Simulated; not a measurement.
# RaSe in the WC-type structure

The computed numbers are results of PBE, scalar-relativistic (no spin polarisation) in a plane-wave PAW code at 600 eV, 6×6×6 k-mesh, Gaussian smearing of 0.05 eV. The datasets are the program's generated set soft_2.

```xyz
2
Lattice="4.6563 0.0000 0.0000 -2.3282 4.0325 0.0000 0.0000 0.0000 4.2489" Properties=species:S:1:pos:R:3 pbc="T T T"
Ra    0.0000    0.0000    0.0000
Se    2.3282    1.3442    2.1244
```

This is a trial structure: the heavier alkaline earths' oxides and chalcogenides take the rock-salt structure.

The geometry was relaxed with PBE and stays fixed; the gap of the first row includes a band path, the others are on their meshes. A negative pressure means that the level wants a smaller cell.

```json
{"level": "PBE", "k-mesh": "6×6×6", "gap (eV)": "1.70", "P (GPa)": "0.0", "rough cost (core-min)": "–"}
```

**Question.** What do the gap and the pressure become under r²SCAN (6×6×6)?

**Answer.** Gap 2.15 eV, pressure -0.2 GPa; cost about 17 core-seconds.

**Question.** What do the gap and the pressure become under PBE with spin–orbit coupling (6×6×6)?

**Answer.** Gap 1.64 eV, pressure -0.1 GPa; cost of the order of 40 core-seconds.

**Question.** Give the gap and the pressure for PBEsol (6×6×6).

**Answer.** Gap 1.56 eV, pressure -1.7 GPa; cost of the order of 9 core-seconds.

**Question.** Give the gap and the pressure for LDA (6×6×6).

**Answer.** Gap 1.43 eV, pressure -2.7 GPa; cost of the order of 9 core-seconds.

**Why the levels differ.**

To first order a pressure P at this geometry moves the equilibrium volume by ΔV/V ≈ P/B0, with B0 = 31 GPa from PBE's equation of state: PBE with spin–orbit coupling −0.11/30.8 = −0.3 %, about 39.8 Å³/atom; r²SCAN −0.19/30.8 = −0.6 %, about 39.6 Å³/atom; PBEsol −1.67/30.8 = −5.4 %, about 37.7 Å³/atom; LDA −2.69/30.8 = −8.8 %, about 36.4 Å³/atom (from 39.89). These are estimates, not relaxations, and those over 6 % overshoot where the cell shrinks, since it stiffens.

The pressures rise from LDA over PBEsol to PBE. The gradient terms favour an uneven density and so weaken the binding; PBEsol's are smaller than PBE's, and LDA has none.

Spin–orbit coupling narrows the gap on the mesh by 0.05 eV: it mixes and splits the levels near the band edges, and the outer parts move into the gap.

Kohn–Sham gaps of semilocal functionals lie under measured ones, often by a third or more.

Pressures are a third of the stress tensor's trace; costs are rough, on shared cores (AMD EPYC 7B13 (Zen 3)).
